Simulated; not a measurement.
# GeSe2: a single-point run

The task is a single-point run on GeSe2. The structure is shown as the input types it. The cell is built on a prototype (CdI2 type) and needn't be the phase found in nature.

Program: an electronic-structure code. Level of theory: density functional or hybrid calculation with the settings of its input, plane waves (as first typed). These are calculated values, not measurements.

2 further runs of the same task are left out: 2 that didn't finish.

## (1) Starting point

Symmetry: P-3m1, No. 164, trigonal system. The conventional cell has a = 3.598 Å, b = 3.598 Å, c = 6.146 Å, α = 90.00°, β = 90.00°, γ = 120.00°. Around Ge (site symmetry -3m) lie 6 Se at 2.56 Å. Se (site symmetry 3m) is surrounded by 3 Ge at 2.56 Å.

Coordinates:

```cif
data_structure
_symmetry_space_group_name_H-M 'P-3m1'
_symmetry_Int_Tables_number 164
_cell_length_a 3.5983
_cell_length_b 3.5983
_cell_length_c 6.1462
_cell_angle_alpha 90.000
_cell_angle_beta 90.000
_cell_angle_gamma 120.000
_cell_volume 68.92
loop_
_atom_site_label
_atom_site_type_symbol
_atom_site_symmetry_multiplicity
_atom_site_Wyckoff_symbol
_atom_site_fract_x
_atom_site_fract_y
_atom_site_fract_z
_atom_site_occupancy
Ge1 Ge 1 a 0.00000 0.00000 0.00000 1
Se1 Se 2 d 0.33333 0.66667 0.24238 1
```

## (2) Input and run

input.yaml

```yaml
crystal:
  lattice:
    - [3.5983186786, 0.0, 0.0]
    - [-1.7991593393, 3.1162353866, 0.0]
    - [0.0, 0.0, 6.1461566117]
  atoms:
    - { symbol: Ge, position: [0.0, 0.0, 0.0] }
    - { symbol: Se, position: [0.3333333333, 0.6666666667, 0.2423790611] }
    - { symbol: Se, position: [0.6666666667, 0.3333333333, 0.7576209389] }
kpoints:
  mp_grid: { grid: [6, 6, 4] }
hamiltonian:
  xc: r2scan
scf:
  occupations: { method: fermi_dirac, width: 0.02 }
  n_extra_bands: 4
  max_iter: 91
output:
  forces: true
  stress: true
  eigenvalues: true
basis:
  ecutrho_ratio: 2
```

Command:

```sh
> dft run input.yaml --threads 4 --pin off --max-ram 3686MiB --backend cpu --events-out ev --progress --plain --runs-dir out
```

**Question.** How will this run end, and is anything wrong with its input?

The program finished normally, with warnings (cutoff below recommended). Its log warns: «basis.ecutrho_ratio = 2 (ecutrho = 1000 eV) is below the records' recommended 2000 eV»

In the input, basis.ecutrho_ratio is 2. The density cutoff must be at least four times the energy cutoff of the waves.

The test: delete basis.ecutrho_ratio (the default then holds).

Of two timed runs behind this (inputs of 3 atoms), the shorter took 6.6 s of wall time and the longer 6.8 s, on 4 threads (processor not recorded). For example: r2SCAN single point, 6.6 s. The program was a development build.
